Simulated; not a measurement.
The calculation used an electronic-structure code, DFT PBE, scalar-relativistic, plane waves, PAW. All cells share a 420 eV cutoff and Γ-centred k meshes spaced at most about 0.3 Å⁻¹ (about 0.25 or finer for metals, 2π included). No spin polarisation.

All energies are static (0 K, no zero-point motion).

Question: Order these relaxed structures of Rb2Se3I by energy, lowest first, with the energy over the lowest of them.
A.

```
Rb Se I
1.0
     4.78638   -5.32229    0.00000
     4.78638    5.32229    0.00000
     0.00000    0.00000    5.07713
Rb Se I
2 3 1
Direct
  0.00000 0.50000 0.50000
  0.50000 0.00000 0.50000
  0.37681 0.37681 0.00000
  0.62319 0.62319 0.00000
  0.50000 0.50000 0.50000
  0.00000 0.00000 0.50000
```

B.

```
Rb Se I
1.0
     3.04084   -6.16053    0.00000
     3.04084    6.16053    0.00000
    -0.29914    0.00000    7.36188
Rb Se I
2 3 1
Direct
  0.47876 0.52124 0.50000
  0.80859 0.19141 0.00000
  0.79451 0.20549 0.50000
  0.05007 0.64721 0.59861
  0.35279 0.94993 0.40139
  0.49559 0.50441 0.00000
```

C.

```
Rb Se I
1.0
     5.47691    0.00000    0.00000
    -2.73846    4.74314    0.00000
     0.00000    0.00000   11.77361
Rb Se I
2 3 1
Direct
  0.00000 0.00000 0.28441
  0.00000 0.00000 0.71559
  0.50000 0.00000 0.50000
  0.00000 0.50000 0.50000
  0.50000 0.50000 0.50000
  0.00000 0.00000 0.00000
```

Answer: B (0 meV/atom), A (113 meV/atom), C (182 meV/atom). Forms: B C2; A Cmmm; C P6/mmm. Counting I or Se atoms around Rb (for each partner element, those within 1.25 times its shortest distance or 1.15 times the sum of covalent radii, where it is the nearest in units of that sum or under 1.3; a plus sign parts groups by distance over the sum of covalent radii; a slash parts the counts of unlike sites): B has Rb 7/9; A has Rb 8; C has Rb 1+6. B holds Se–Se chains (shortest 2.39 Å); A holds Se–Se pairs (shortest 2.36 Å) (bonds between like non-metal atoms; other contacts aren't counted). All come from invented guesses.

These runs have no spin–orbit coupling, which can matter for I. In C2, Cmmm, P6/mmm an odd number of electrons in the primitive cell allows no gap without spin; a larger cell or a magnetic state could open one. A magnetic state wasn't ruled out in cells without spin, among them C2, Cmmm, P6/mmm. Cells relaxed within their symmetry can be saddle points. Some candidate types were left out of the draw beforehand, so a known form may be missing.
